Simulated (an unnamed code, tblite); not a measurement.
# LiLaO$_{2}$ with GFN1-xTB from a Python script

These are simulated results from tblite 0.8.0, not measurements. The cell was built from a prototype and was relaxed with r2SCAN in plane waves (unnamed code). It may be hypothetical. All runs are without spin polarisation.

It is tetragonal, P4/mmm (No. 123); a = 3.557 Å, c = 4.592 Å in the conventional setting, 14.53 Å³ an atom. Li is surrounded by 6 O at 2.30–2.52 Å; O is surrounded by 2 Li at 2.30 Å and 4 La at 2.52 Å; La is surrounded by 6 O at 2.30–2.52 Å; O is surrounded by 2 La at 2.30 Å and 4 Li at 2.52 Å.

tblite solves periodic systems at the zone centre alone, so the script builds a cluster of 3×3×2 conventional cells (72 atoms), which folds in a coarse mesh of k points.

run.py reads:

```python
import json
from ase import Atoms
from ase.build import make_supercell
from ase.units import Bohr, GPa, Hartree
from tblite.interface import Calculator

atoms = Atoms(['Li', 'O', 'La', 'O'],
              cell=[[3.55727512, 0.0, 0.0], [0.0, 3.55727512, 0.0], [0.0, 0.0, 4.59249442]],
              scaled_positions=[[0.0, 0.0, 0.0], [0.0, 0.0, 0.5], [0.5, 0.5, 0.5], [0.5, 0.5, 0.0]],
              pbc=True)
cluster = make_supercell(atoms, [[3, 0, 0], [0, 3, 0], [0, 0, 2]])
calc = Calculator('GFN1-xTB', cluster.numbers, cluster.positions / Bohr, lattice=cluster.cell[:] / Bohr, periodic=cluster.pbc)
calc.set('temperature', 0.02 / Hartree)
calc.set('max-iter', 150)
res = calc.singlepoint()
levels = res.get('orbital-energies') * Hartree
nv = round(res.get('orbital-occupations').sum() / 2)
cells = len(cluster) // len(atoms)
out = {'energy_per_cell': res.get('energy') * Hartree / cells, 'homo': levels[nv - 1], 'lumo': levels[nv],
       'stress': (-res.get('virial') * Hartree / cluster.get_volume() / GPa).tolist(), 'charges': res.get('charges')[:len(atoms)].tolist(), 'electrons': 2 * nv / cells}
json.dump(out, open('results.json', 'w'))
for key, value in out.items():
    print(key, value)
```

Command: `python run.py`.

Output:

```
------------------------------------------------------------
  cycle        total energy    energy error   density error
------------------------------------------------------------
      1     -157.6497142747  -1.5726533E+02   1.2433337E+00
      2     -484.6089103407  -3.2695920E+02   3.7416962E+00
      3     -171.4063089676   3.1320260E+02   8.7816256E-01
      4     -183.1823798581  -1.1776071E+01   5.8805728E-01
      5     -182.4537206180   7.2865924E-01   5.6312196E-01
      6     -180.2574829977   2.1962376E+00   5.1192568E-01
      7     -185.7750121337  -5.5175291E+00   3.8495530E-01
      8     -186.0934551884  -3.1844305E-01   3.5403383E-01
      9     -186.4152482491  -3.2179306E-01   3.3811560E-01
     10     -187.1050405120  -6.8979226E-01   3.0550825E-01
     11     -187.0428698779   6.2170634E-02   3.0841983E-01
     12     -187.1636844326  -1.2081455E-01   3.0250211E-01
     13     -187.4888996090  -3.2521518E-01   2.8606907E-01
     14     -188.8218791072  -1.3329795E+00   2.1028167E-01
     15     -190.2820469360  -1.4601678E+00   4.7055531E-02
     16     -190.0663422180   2.1570472E-01   8.8059182E-02
     17     -189.9173286295   1.4901359E-01   1.1427289E-01
     18     -189.1582140920   7.5911454E-01   1.8264311E-01
     19     -177.2393684093   1.1918846E+01   6.9568788E-01
     20     -190.1873069314  -1.2947939E+01   6.9052841E-02
     21     -185.6582775537   4.5290294E+00   3.5879879E-01
     22     -187.5912694131  -1.9329919E+00   2.7293557E-01
     23     -190.3010386932  -2.7097693E+00   4.1402011E-02
     24     -189.6755183858   6.2552031E-01   1.3709241E-01
     25     -190.0222962820  -3.4677790E-01   9.7017854E-02
     26     -190.3373017666  -3.1500548E-01   2.1736082E-02
     27     -190.1730838394   1.6421793E-01   7.1874738E-02
     28     -190.3481130931  -1.7502925E-01   1.3637370E-02
     29     -190.3212208803   2.6892213E-02   3.1099956E-02
     30     -190.1427559010   1.7846498E-01   7.6675462E-02
     31     -190.2975424898  -1.5478659E-01   3.9934829E-02
     32     -190.3078638266  -1.0321337E-02   3.6098747E-02
     33     -190.2022722314   1.0559160E-01   6.4963631E-02
     34     -190.3325633905  -1.3029116E-01   2.4700758E-02
     35     -190.3305269735   2.0364170E-03   2.5780708E-02
     36     -189.6548871548   6.7563982E-01   1.3790096E-01
     37     -189.4246720211   2.3021513E-01   1.6720693E-01
     38     -151.4352218116   3.7989450E+01   1.7768125E+00
     39     -184.5538098957  -3.3118588E+01   4.0973967E-01
     40     -187.6658600523  -3.1120502E+00   2.6828381E-01
     41     -188.0193222712  -3.5346222E-01   2.4997788E-01
     42     -188.1550884651  -1.3576619E-01   2.4240295E-01
     43     -188.0785649227   7.6523542E-02   2.4643626E-01
     44     -188.2516721312  -1.7310721E-01   2.3685166E-01
     45     -188.3348851933  -8.3213062E-02   2.3212753E-01
     46     -188.3153933894   1.9491804E-02   2.3323780E-01
     47     -188.7139098818  -3.9851649E-01   2.0940576E-01
     48     -189.7782836901  -1.0643738E+00   1.2490466E-01
     49     -189.5701303081   2.0815338E-01   1.4560734E-01
     50     -190.1020074648  -5.3187716E-01   8.3085284E-02
     51     -189.5501259120   5.5188155E-01   1.4738662E-01
     52     -190.1451978438  -5.9507193E-01   7.5572005E-02
     53     -188.5057009208   1.6394969E+00   2.4116513E-01
     54     -190.2253974183  -1.7196965E+00   5.9768736E-02
     55     -189.1138924437   1.1115050E+00   1.8269395E-01
     56     -190.3265998934  -1.2127074E+00   3.1610887E-02
     57     -190.3360765528  -9.4766594E-03   2.4233199E-02
     58     -190.2660578338   7.0018719E-02   5.2109319E-02
     59     -186.8869928433   3.3790650E+00   3.3374422E-01
     60     -188.4335345997  -1.5465418E+00   2.4598575E-01
     61     -190.2243594097  -1.7908248E+00   6.0085215E-02
     62     -190.2580727222  -3.3713312E-02   5.2069342E-02
     63     -189.5670694228   6.9100330E-01   1.4601735E-01
     64     -189.4179106922   1.4915873E-01   1.5921910E-01
     65     -190.3248768094  -9.0696612E-01   2.9353617E-02
     66     -190.1414853360   1.8339147E-01   8.0571755E-02
     67     -190.3400719255  -1.9858659E-01   2.1193196E-02
     68     -190.1501290105   1.8994292E-01   7.4822052E-02
     69     -190.2461087404  -9.5979730E-02   5.6294791E-02
     70     -190.1752145269   7.0894213E-02   7.0288159E-02
     71     -190.1956542716  -2.0439745E-02   6.8421583E-02
     72     -190.1436251641   5.2029107E-02   7.9240968E-02
     73     -190.0782259196   6.5399245E-02   9.0641092E-02
     74     -190.2997146074  -2.2148869E-01   4.0248513E-02
     75     -190.2627823038   3.6932304E-02   5.0227150E-02
     76     -190.2774771763  -1.4694872E-02   4.6199458E-02
     77     -190.3389065236  -6.1429347E-02   2.1050056E-02
     78     -190.3231603204   1.5746203E-02   2.9593622E-02
     79     -190.3158314232   7.3288972E-03   3.2766654E-02
     80     -190.2666646251   4.9166798E-02   4.9227495E-02
     81     -190.2724539875  -5.7893624E-03   4.8504291E-02
     82     -190.1015893070   1.7086468E-01   8.5774620E-02
     83     -190.3523746202  -2.5078531E-01   7.1875267E-03
     84     -190.3533995930  -1.0249728E-03   5.3168994E-03
     85     -190.3171273933   3.6272200E-02   3.2217717E-02
     86     -190.3530419498  -3.5914557E-02   5.9592355E-03
     87     -190.2691670042   8.3874946E-02   4.9324052E-02
     88     -190.3313655019  -6.2198498E-02   2.5192719E-02
     89     -190.3428544838  -1.1488982E-02   1.7845011E-02
     90     -190.3529844891  -1.0130005E-02   5.9279396E-03
     91     -190.3531456780  -1.6118893E-04   5.3514516E-03
     92     -190.3426431576   1.0502520E-02   1.8062222E-02
     93     -190.3487915383  -6.1483807E-03   1.2350650E-02
     94     -190.3532304770  -4.4389387E-03   5.1297101E-03
     95     -190.3536721878  -4.4171084E-04   3.6743123E-03
     96     -190.3541063276  -4.3413977E-04   1.2092656E-03
     97     -190.3505843154   3.5220122E-03   1.0037367E-02
     98     -190.3530359471  -2.4516317E-03   5.5893156E-03
     99     -190.3540390653  -1.0031182E-03   1.7607554E-03
    100     -190.3532424682   7.9659706E-04   5.0466638E-03
    101     -190.3530792353   1.6323297E-04   5.4920492E-03
    102     -190.3541045845  -1.0253493E-03   1.1079480E-03
    103     -190.3541306246  -2.6040109E-05   6.9152013E-04
    104     -190.3541348017  -4.1770867E-06   5.9270721E-04
    105     -190.3541322560   2.5456891E-06   6.4584226E-04
    106     -190.3541243412   7.9148038E-06   7.9661196E-04
    107     -190.3540865999   3.7741310E-05   1.3019110E-03
    108     -190.3541266906  -4.0090627E-05   7.5279126E-04
    109     -190.3541440303  -1.7339704E-05   2.7792173E-04
    110     -190.3541445233  -4.9306954E-07   2.5096594E-04
    111     -190.3541464119  -1.8885285E-06   9.9134835E-05
    112     -190.3541465090  -9.7138866E-08   8.4051148E-05
    113     -190.3541466871  -1.7809762E-07   4.5399465E-05
    114     -190.3541467537  -6.6603320E-08   1.3886424E-05
------------------------------------------------------------

energy_per_cell -287.7666760363255
homo -15.774452151587477
lumo -15.764717294920949
stress [[-3.7101577522538274, 8.865232079046382e-06, 1.584195101905851e-05], [8.865232078794522e-06, -3.7101577527032696, 1.5841938314837775e-05], [1.5841951019012987e-05, 1.584193831473458e-05, -1.3272365410565943]]
charges [0.5194514089366659, -0.6346752834644969, 0.7396474004955352, -0.6244306674673721]
electrons 16.0
```

The cycle table is in hartree for the whole cluster, and the lines after it are in eV (the energy for one cell). The printed stress is in GPa and positive in compression, and the pressure is its mean diagonal.

GFN1-xTB gives a level spacing of 0.01 eV, too small to call a gap. On the same cell, plane-wave PBE (unnamed code, 8×8×6 k points and the special points) gives a gap of 1.41 eV and r2SCAN a gap of 1.76 eV; on shared hosts these took about 3.5 and 9.7 core-seconds on the 4-atom cell. Spin-orbit coupling, left out in all these runs, can cut or reorder the gap by tenths of an eV, up to about 1 eV with Pb or Bi. This method closes a gap that PBE finds, a failure in kind.

The pressure on this cell is -2.9 GPa (positive in compression).

xTB was fitted mostly to molecules, and a small cluster samples few k points, so gaps, pressures and kinks along a curve can be far from a solid's.

Spin-orbit coupling is left out.
